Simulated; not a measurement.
YP (zincblende), relaxed with r2SCAN: the symmetry is F-43m (No. 216, cubic); conventional cell a = 6.290 Å, 31.10 Å³ an atom. Around Y lie 4 P at 2.72 Å; around P lie 4 Y at 2.72 Å. One-shot G0W0@PBE on a 4×4×4 mesh (contour deformation, no spin-orbit coupling), from a PBE gap of 1.643 eV over the mesh points (the G0W0 gap is direct on the mesh); the number N of bands summed and the screening cutoff rise together. No spin polarisation. The prototype was imposed, so other structures may be more stable.

```csv
N,cutoff (eV),1000/N,G0W0 gap (eV)
109,80,9.174,2.290
241,140,4.149,2.391
```

Question: Lay a straight line in 1000/N through these rows.

Answer: The slope is -0.0201 eV per unit of 1000/N and the intercept 2.474 eV.

Question: Predict the gap at N = 437 (210 eV).

Answer: 2.474 + (-0.0201) × 2.288 = 2.428 eV; the run gives 2.425 eV, -0.003 eV from the line.

Question: With that run's result added, what limit do the last two rows suggest?

Answer: Their slope is (2.425 − 2.391)/(2.288 − 4.149) = -0.0183, which meets 1/N = 0 at 2.47 eV, against 2.474 eV from the first line. The two lines nearly agree; the k mesh isn't extrapolated.

Time and hardware: 3 timed runs behind this (inputs of 2 atoms) took 6.1 s to 1.8 min of wall time each, on 2 threads of Intel Xeon Platinum 8375C (Ice Lake). Launch command: `dft run input.yaml --threads 2 --pin off --max-ram 3686MiB --backend cpu --events-out ev --progress --plain --runs-dir out`. The hosts were shared, so the times are rough. The program was a development build.
